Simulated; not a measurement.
An input:

```yaml
crystal:
  lattice:
    - [2.9234585263, 0.0, 0.0]
    - [-1.4617292632, 2.5317893507, 0.0]
    - [0.0, 0.0, 4.7001324423]
  atoms:
    - { symbol: Re, position: [0.3333333333, 0.6666666667, 0.25] }
    - { symbol: Re, position: [0.6666666667, 0.3333333333, 0.75] }
hamiltonian:
  xc: blyp
  pseudopotentials:
    kind: paw
    paw:
      Re: "pseudopotentials/Re.paw"
basis:
  ecutwfc: 420
  fft_grid_basis: typed
kpoints:
  mp_grid: { grid: [21, 21, 12], shift: [0, 0, 0] }
magnetization:
  spin_polarized: false
scf:
  occupations: { method: fermi_dirac, width: 0.1 }
output:
  stress: true
```

and its output:

```
Engine: dft, x86_64-unknown-linux-gnu
Pseudopotentials: kind: paw
Pseudopotential: Re, paw, valence charge 15, recommended cutoff 420 eV (normal) 
Functional definition: BLYP
  parameter beta = 0.0042
  parameter a = 0.04918
  parameter b = 0.132
  parameter c = 0.2533
  parameter d = 0.349
  exchange = b88_x(beta = beta)
  correlation = lyp_c(a = a, b = b, c = c, d = d)
Crystal: 2 atoms, lattice volume = 34.788 Å³
Basis set: ecut = 420 eV, 687 PW (Γ), exchange–correlation on 40×40×64 points (8 copies of the dense FFT grid, shifted against one another)
Bands: 19, of which v1, the nominal top of the filled ones, is band 15 counted from 1 (14 counted from 0)
Symmetry: 24 space group operations
Space group: P63/mmc (ITA 194), of the structure as read, at distance tolerance 3.3e-5 Å
k-points: 336 of 5292
Non-local potential: Re, projectors of the file, l = 0: 3, l = 1: 2, l = 2: 2, l = 3: 1
PAW form: soft (Blöchl's): semilocal exchange-correlation on the pseudo side does not see the compensation charge
PAW frozen core: Re, regenerated for the run's functional, and the local potential with it (the file was generated under x = pbe(κ = 0.804, μ = 0.2195149727645171), c = pbe(β = 0.06672455060314922))
PAW one-centre angular grid: Re, 590 points (default); XC on 64 Gauss nodes
Initial density: superposition of atomic densities (neutral atoms: chi_scale 0, normalization atom), corrected by the library's trained network
Initial wavefunctions: pseudopotential atomic-orbital guess
Functional: x = b88, c = lyp
SCF iter   1: F=—  HF=-21784.758083 eV  |F-HF|=—  |Δ(HF+E_count)|=         —  Δρ=1.38e-2  dr2=6.41e-2  ethr=1.77e-3  ⟨swp⟩=4.9  Hψ=27080  notcnv=0
SCF iter   2: F=—  HF=-21784.749506 eV  |F-HF|=—  |Δ(HF+E_count)|=   8.58e-3  Δρ=8.32e-3  dr2=2.24e-2  ethr=2.14e-4  ⟨swp⟩=1.0  Hψ=9072  notcnv=0
SCF iter   3: F=—  HF=-21784.746133 eV  |F-HF|=—  |Δ(HF+E_count)|=   3.37e-3  Δρ=6.46e-4  dr2=1.16e-4  ethr=7.47e-5  ⟨swp⟩=2.0  Hψ=8680  notcnv=0
SCF iter   4: F=—  HF=-21784.746145 eV  |F-HF|=—  |Δ(HF+E_count)|=   1.23e-5  Δρ=8.31e-5  dr2=7.53e-7  ethr=3.88e-7  ⟨swp⟩=2.0  Hψ=8893  notcnv=0
SCF iter   5: F=—  HF=-21784.746156 eV  |F-HF|=—  |Δ(HF+E_count)|=   1.07e-5  Δρ=2.80e-5  dr2=2.22e-7  ethr=2.51e-9  ⟨swp⟩=2.0  Hψ=11660  notcnv=0
SCF iter   6: F=-21784.746156 eV  HF=-21784.746156 eV  |F-HF|=1.14e-9  |Δ(HF+E_count)|=   7.95e-8  Δρ=4.17e-6  dr2=3.28e-9  ethr=3.33e-10  ⟨swp⟩=4.0  Hψ=20486  notcnv=0
SCF 1 converged in 6 iterations: F = -21784.746156 eV  dr2 = 3.28e-9
SCF converged after 6 iterations
Free energy (F): -21784.746156 eV
Harris-Foulkes:  -21784.746156 eV  (|F-HF|=1.14e-9)
Internal energy: -21784.677100 eV  (E = F + TS)
E sigma→0 (E₀):  -21784.711628 eV
Entropy (-TS):   -0.069056 eV (-34.528 meV/atom)
Fermi energy:    20.163382 eV
--- Per-component energies (eV) ---
  E_band       = -250.797932
  E_kinetic    = 1067.374281
  E_local      = -1800.006092  (includes V_loc(G=0)·N_el)
  E_nonlocal   = 99.151273
  E_hartree    = 628.764685
  E_xc         = -792.996786
  E_vxc        = -589.252081  (∫ρ·V_xc dr)
  E_paw        = -17375.936900  (= ΣΔE_a)
  E_vpaw       = -285.596722  (= ΣTr[D̂ρ^β])
  E_aug_tail   = -0.000153  (compensation charges beyond the density's cutoff)
  E_ewald      = -3611.360966
  E_core_change = 0.333557  (= ΣΔE_core)
  E_smearing   = -0.069056  (= −TS)
  E_closure    = 0.000000  (closes the sum)
  Σ components = -21784.746156   (vs F -21784.746156, Δ=0.00e0)
--- Stress (GPa, compression-positive) ---
      -27.873394      -0.000000       0.000000
       -0.000000     -27.873394       0.000000
        0.000000       0.000000     -28.551903
  P = ⅓ Tr σ = -28.0996 GPa (-280.996 kbar)
```

Timing: the BLYP equation of state behind this (2 atoms in its input) took 6.3 s on 2 threads (processor not recorded). The program was a development build.
